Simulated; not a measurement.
Free-standing sheet of HfS$_{2}$ (a trial structure of the 1T type), relaxed with PBE+D3(BJ):

```xyz
3
Lattice="3.6180 0.0000 0.0000 -1.8090 3.1332 0.0000 0.0000 0.0000 32.0000" Properties=species:S:1:pos:R:3 pbc="T T F"
Hf    0.0000    0.0000   16.0000
S     0.0000    2.0888   17.4557
S     1.8090    1.0444   14.5443
```

Computed with DFT PBE+D3(BJ), scalar-relativistic, plane waves, PAW. Settings: cutoff 420 eV, Γ-centred mesh 12×12×1 on the computed 3-atom cell, Gaussian smearing of 0.02 eV; no spin polarisation. No periodic images along c.

```yaml
Band_gap_on_the_sampled_k_points: 1.21 eV
Least_direct_gap: 2.06 eV
Ionisation_potential_from_the_Kohn-Sham_band_edge: 6.34 eV
Electron_affinity_from_the_Kohn-Sham_band_edge: 5.13 eV
```

(1) What does r2SCAN give at the same atoms (12×12×1 mesh, 500 eV)?

Spin-orbit coupling is left out, which matters for the bands of heavy elements.

Answers

(1) Band gap on the sampled k points 1.55 eV; least direct gap 2.40 eV; ionisation potential from the Kohn-Sham band edge 6.66 eV; electron affinity from the Kohn-Sham band edge 5.11 eV.

Cost: 2 runs of about 1.9 core-minutes in all, on AMD EPYC 7R43 (Zen 3) (shared hosts).